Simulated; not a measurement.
## Ti3AlB3: from a guess to a relaxed structure

Theory: DFT PBE, scalar-relativistic, plane waves, PAW. Cutoff 420 eV, Gaussian smearing, Γ-centred meshes. Cell and atoms relax first on a coarse mesh, the cell is then made exact in the group found at 0.06 to 0.08 Å, and last on a converged mesh; the steps can't lower the symmetry of their start. No spin polarisation.

The guess for Ti3AlB3 was proposed by analogy with related compounds (P3m1, No. 156). Its size is a guess.

```cif
data_structure
_symmetry_space_group_name_H-M 'P 1'
_symmetry_Int_Tables_number 1
_cell_length_a 3.0500
_cell_length_b 3.0500
_cell_length_c 10.1000
_cell_angle_alpha 90.000
_cell_angle_beta 90.000
_cell_angle_gamma 120.000
_cell_volume 81.37
loop_
_atom_site_label
_atom_site_type_symbol
_atom_site_fract_x
_atom_site_fract_y
_atom_site_fract_z
_atom_site_occupancy
Ti1 Ti 0.33333 0.66667 0.31700 1
Ti2 Ti 0.66667 0.33333 0.56500 1
Ti3 Ti 0.33333 0.66667 0.00000 1
Al1 Al 0.00000 0.00000 0.78000 1
B1 B 0.00000 0.00000 0.44000 1
B2 B 0.66667 0.33333 0.15800 1
B3 B 0.00000 0.00000 0.15800 1
```

Formation energies are uncorrected and refer to the elements' standard structures at the same level.

Question: What does it relax into?

Answer: The symmetry stays P3m1 (No. 156). The volume per atom grows by 4.3 %, from 11.6 to 12.1 Å³. The shortest distance goes from 1.76 Å (B–B) to 1.78 Å (B–B). Conventional cell: a = 3.087 Å, c = 10.286 Å. Ti on its first site has 3 B at 2.22 Å and 6 B at 2.41–2.42 Å; around Ti on its second site lie 3 B at 2.14 Å and 3 Al at 2.95 Å; around Ti on its third site lie 6 B at 2.36 Å and 3 Al at 2.87 Å; around Al lie 6 Ti at 2.87–2.95 Å and 6 Al at 3.09 Å; around B on its first site lie 6 Ti at 2.14–2.22 Å; 2 more sites not described.

```cif
data_structure
_symmetry_space_group_name_H-M 'P3m1'
_symmetry_Int_Tables_number 156
_cell_length_a 3.0872
_cell_length_b 3.0872
_cell_length_c 10.2856
_cell_angle_alpha 90.000
_cell_angle_beta 90.000
_cell_angle_gamma 120.000
_cell_volume 84.89
loop_
_atom_site_label
_atom_site_type_symbol
_atom_site_symmetry_multiplicity
_atom_site_Wyckoff_symbol
_atom_site_fract_x
_atom_site_fract_y
_atom_site_fract_z
_atom_site_occupancy
Ti1 Ti 1 b 0.33333 0.66667 0.31387 1
Ti2 Ti 1 c 0.66667 0.33333 0.55819 1
Ti3 Ti 1 b 0.33333 0.66667 0.00559 1
Al1 Al 1 a 0.00000 0.00000 0.78653 1
B1 B 1 a 0.00000 0.00000 0.44276 1
B2 B 1 c 0.66667 0.33333 0.15571 1
B3 B 1 a 0.00000 0.00000 0.15535 1
```

Question: Give its energy and gap.

Answer: The formation energy is −0.61 eV/atom and the gap on the 12×12×4 mesh of the 7-atom cell is 0 eV (a metal).

The last run used Gaussian smearing of 0.10 eV. A structure relaxed within its symmetry needn't be a true minimum. Another cell of the same search, in P-3m1, lies 139 meV/atom lower, so this cell isn't the stable form at this level.

Wall-clock times, where recorded: PBE single point (7 atoms), 10 s; PBE cell relaxation (3 runs, 7 to 14 atoms), 13 to 88 s each. They ran on one thread of Intel Xeon Platinum 8488C (Sapphire Rapids). Launch command: `dft run input.yaml --threads 1 --pin off --max-ram 2560MiB --backend cpu --events-out ev --progress --plain --runs-dir out`. The times give a sense of scale, and aren't a controlled comparison. The hosts were shared, and the program was a development build.
